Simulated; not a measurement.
Put B5P in C2/m (No. 12): B on 8j, 4i and 8j; P on 4i. The guess for B5P was proposed by analogy with related compounds.

The calculation used DFT PBE, scalar-relativistic, plane waves, PAW. Cutoff 420 eV, Γ-centred mesh, Gaussian smearing, no spin polarisation.

Energies over the elements count from the elements' standard structures at the same level, with no fitted energy shifts. The references include black phosphorus.

Task: Give the relaxed lattice parameters and positions.

Result:

Space group C2/m (No. 12). a = 8.474 Å, b = 5.937 Å, c = 5.101 Å, α = 90.00°, β = 125.57°, γ = 90.00°
```json
{"atom": "B", "site": "8j", "symmetry": "1", "x": "0.0692", "y": "0.2491", "z": "0.9296"}
{"atom": "B", "site": "4i", "symmetry": "m", "x": "0.5046", "y": "0.5000", "z": "0.6705"}
{"atom": "B", "site": "8j", "symmetry": "1", "x": "0.3283", "y": "0.3308", "z": "0.6644"}
{"atom": "P", "site": "4i", "symmetry": "m", "x": "0.7905", "y": "0.5000", "z": "0.1036"}
```

B on a site of symmetry 1 has 4 B at 1.70–1.84 Å, 1 P at 1.97 Å and 1 P at 2.13 Å; B on a site of symmetry m has 5 B at 1.70–1.84 Å and 1 P at 2.13 Å; B on a second site of symmetry 1 has 4 B at 1.70–1.79 Å, 1 B at 2.01 Å and 1 P at 2.19 Å; P has 2 B at 1.97 Å and 5 B at 2.13–2.19 Å. Another local minimum with the same sites may exist.

Task: Where does its energy lie, and is it a metal?

Result: The energy over the elements is +0.15 eV/atom. The gap on the 8×8×8 mesh of the 12-atom cell is 0 eV (a metal). It can't be a ground state, since the elements alone are lower.

The last run used Gaussian smearing of 0.10 eV. The reference form of P is held partly by dispersion forces, which this level lacks. Symmetry constrained the relaxation, so the result can be a saddle point. Another cell of the same search, in P4mm, lies 48 meV/atom lower, so this cell isn't the stable form at this level.

Run times: 3 of the runs behind this (PBE cell relaxation; inputs of 6 to 12 atoms) took 38 s to 5.3 min of wall time each, on one thread of Intel Xeon at 2.5 GHz (Skylake/Cascade Lake). Launch command: `dft run input.yaml --threads 1 --pin off --max-ram 2560MiB --backend cpu --events-out ev --progress --plain --runs-dir out`. The hosts were shared, and the program was a development build.
